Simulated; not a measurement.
Input

```yaml
crystal:
  lattice:
    - [0.0, 2.4862513027, 2.4862513027]
    - [2.4862513027, 0.0, 2.4862513027]
    - [2.4862513027, 2.4862513027, 0.0]
  atoms:
    - { symbol: Sb, position: [0.0, 0.0, 0.0] }
hamiltonian:
  xc: pbe
  pseudopotentials:
    kind: paw
    paw:
      Sb: "pseudopotentials/Sb.paw"
basis:
  ecutwfc: 420
  fft_grid_basis: typed
kpoints:
  mp_grid: { grid: [19, 19, 19], shift: [0, 0, 0] }
magnetization:
  spin_polarized: false
scf:
  occupations: { method: fermi_dirac, width: 0.1 }
output:
  stress: true
```

Terminal output

```
Engine: dft, x86_64-unknown-linux-gnu
Pseudopotentials: kind: paw
Pseudopotential: Sb, paw, valence charge 15, recommended cutoff 420 eV (normal) 
Functional definition: PBE
  parameter kappa = 0.804
  parameter beta = 0.06672455060314922
  exchange = pbe_x(kappa = kappa, mu = beta*pi^2/3)
  correlation = pbe_c(beta = beta)
Crystal: 1 atoms, lattice volume = 30.737 Å³
Basis set: ecut = 420 eV, 609 PW (Γ)
Bands: 12, of which v1, the nominal top of the filled ones, is band 8 counted from 1 (7 counted from 0)
Symmetry: 48 space group operations
Space group: Fm-3m (ITA 225), of the structure as read, at distance tolerance 3.1e-5 Å
k-points: 220 of 6859
Non-local potential: Sb, projectors of the file, l = 0: 2, l = 1: 2, l = 2: 2, l = 3: 2
PAW form: soft (Blöchl's): semilocal exchange-correlation on the pseudo side does not see the compensation charge
PAW one-centre angular grid: Sb, 590 points (default); XC on 64 Gauss nodes
Initial density: superposition of atomic densities (neutral atoms: chi_scale 0, normalization atom), corrected by the library's trained network
Initial wavefunctions: pseudopotential atomic-orbital guess
Functional: x = pbe(κ = 0.804, μ = 0.2195149727645171), c = pbe(β = 0.06672455060314922)
SCF iter   1: F=—  HF=-6484.123762 eV  |F-HF|=—  |Δ(HF+E_count)|=         —  Δρ=6.45e-4  dr2=7.64e-5  ethr=1.77e-3  ⟨swp⟩=5.0  Hψ=15339  notcnv=0
SCF iter   2: F=—  HF=-6484.123172 eV  |F-HF|=—  |Δ(HF+E_count)|=   5.90e-4  Δρ=3.96e-4  dr2=3.15e-5  ethr=5.09e-7  ⟨swp⟩=2.8  Hψ=6358  notcnv=0
SCF iter   3: F=—  HF=-6484.123219 eV  |F-HF|=—  |Δ(HF+E_count)|=   4.70e-5  Δρ=1.99e-4  dr2=7.15e-6  ethr=2.10e-7  ⟨swp⟩=2.0  Hψ=3134  notcnv=0
SCF iter   4: F=—  HF=-6484.123237 eV  |F-HF|=—  |Δ(HF+E_count)|=   1.80e-5  Δρ=2.95e-5  dr2=4.36e-7  ethr=4.77e-8  ⟨swp⟩=2.0  Hψ=3149  notcnv=0
iter 5 did not close the SCF: its close was put off for the readings that it lacked (scf_convergence_deferred on its scf_iter line)
SCF iter   5: F=-6484.123237 eV  HF=-6484.123237 eV  |F-HF|=8.49e-8  |Δ(HF+E_count)|=   1.87e-7  Δρ=1.35e-5  dr2=9.20e-8  ethr=2.91e-9  ⟨swp⟩=2.0  Hψ=4255  notcnv=0
SCF iter   6: F=-6484.123237 eV  HF=-6484.123237 eV  |F-HF|=2.01e-9  |Δ(HF+E_count)|=   4.70e-8  Δρ=2.06e-6  dr2=2.18e-9  ethr=6.13e-10  ⟨swp⟩=2.8  Hψ=9719  notcnv=0
SCF 1 converged in 6 iterations: F = -6484.123237 eV  dr2 = 2.18e-9
SCF converged after 6 iterations
Free energy (F): -6484.123237 eV
Harris-Foulkes:  -6484.123237 eV  (|F-HF|=2.01e-9)
Internal energy: -6484.097034 eV  (E = F + TS)
E sigma→0 (E₀):  -6484.110136 eV
Entropy (-TS):   -0.026203 eV (-26.203 meV/atom)
Fermi energy:    9.685291 eV
--- Per-component energies (eV) ---
  E_band       = -172.572421
  E_kinetic    = 204.683763
  E_local      = -1537.860168  (includes V_loc(G=0)·N_el)
  E_nonlocal   = 360.963837
  E_hartree    = 693.383481
  E_xc         = -137.590638
  E_vxc        = -95.048689  (∫ρ·V_xc dr)
  E_paw        = -4574.004143  (= ΣΔE_a)
  E_vpaw       = -492.076105  (= ΣTr[D̂ρ^β])
  E_aug_tail   = -0.000002  (compensation charges beyond the density's cutoff)
  E_ewald      = -1493.673164
  E_smearing   = -0.026203  (= −TS)
  E_closure    = -0.000000  (closes the sum)
  Σ components = -6484.123237   (vs F -6484.123237, Δ=0.00e0)
--- Stress (GPa, compression-positive) ---
       -5.008012       0.000000       0.000000
        0.000000      -5.008012      -0.000000
       -0.000000      -0.000000      -5.008012
  P = ⅓ Tr σ = -5.0080 GPa (-50.080 kbar)
```

Time and hardware: the PBE equation of state behind this needed 7.1 s (wall time) on one thread (processor not recorded). The program was a development build.
